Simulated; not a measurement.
Method: r²SCAN, scalar-relativistic; no spin polarisation; PAW, 500 eV, Γ-centred 6×6×6 mesh, 0.05 eV Gaussian smearing. The datasets are the program's generated set soft_2.

A crystal of composition BaXO3, relaxed at this level of theory, gives this pattern between 10° and 80°.

Cu Kα1 powder pattern (kinematic, no thermal factors).
```
2θ (°)  relative intensity
 19.39                  11
 27.55                 100
 39.36                  28
 44.24                   6
 48.72                  44
 56.89                  19
 60.69                   3
 64.35                  20
 71.37                   6
 74.77                   1
 78.11                  24
```

Problem. Which lattice and cell does the pattern come from?

Solution. Cubic, space group Pm-3m (No. 221), a = 4.574 Å, b = 4.574 Å, c = 4.574 Å, α = 90.00°, β = 90.00°, γ = 90.00°. The line positions fix the lattice at most, not the space group, and lines under 1 % of the strongest aren't listed; this is the group of the computed cell.

The calculation on BaXO3, where X is one element, gave:

```
Band gap                                              : 3.69 eV
Smallest direct gap                                   : 3.69 eV
Bader charges                                         : Ba 1.61; X 2.68; O -1.43 e
f electrons (orthogonalised atomic orbitals)          : X 0.84
Formation energy from the elements (0 K, uncorrected) : -3.52 eV/atom
Bulk modulus (Birch–Murnaghan)                        : 119 GPa
Pressure derivative B0′                               : 4.1
Shear modulus (Hill)                                  : 54 GPa
Young's modulus                                       : 140 GPa
Poisson's ratio                                       : 0.30
Elastically stable                                    : yes
```

Sites: Ba on 1a, X on 1b, O on 3c.

Problem. Which element is X?
A. Th
B. Ac
C. Pa
D. Ra

Solution. A. X is Th, so the compound is BaThO3.

The compound is reported in the structure type of the start. The ideal cubic cell shuts out tilts of the octahedra, which such structures often take.

Kohn–Sham gaps of semilocal functionals lie under measured ones, often by a third or more. No spin–orbit coupling, a notable omission for heavy elements.

Wall-clock times with 5 atoms in the input, where recorded: r2SCAN single point (6 runs), 13 to 35 s each; r2SCAN elastic-constant run, 89 s. They ran on 8 threads (processor not recorded). This isn't a like-for-like benchmark. The program was a development build.
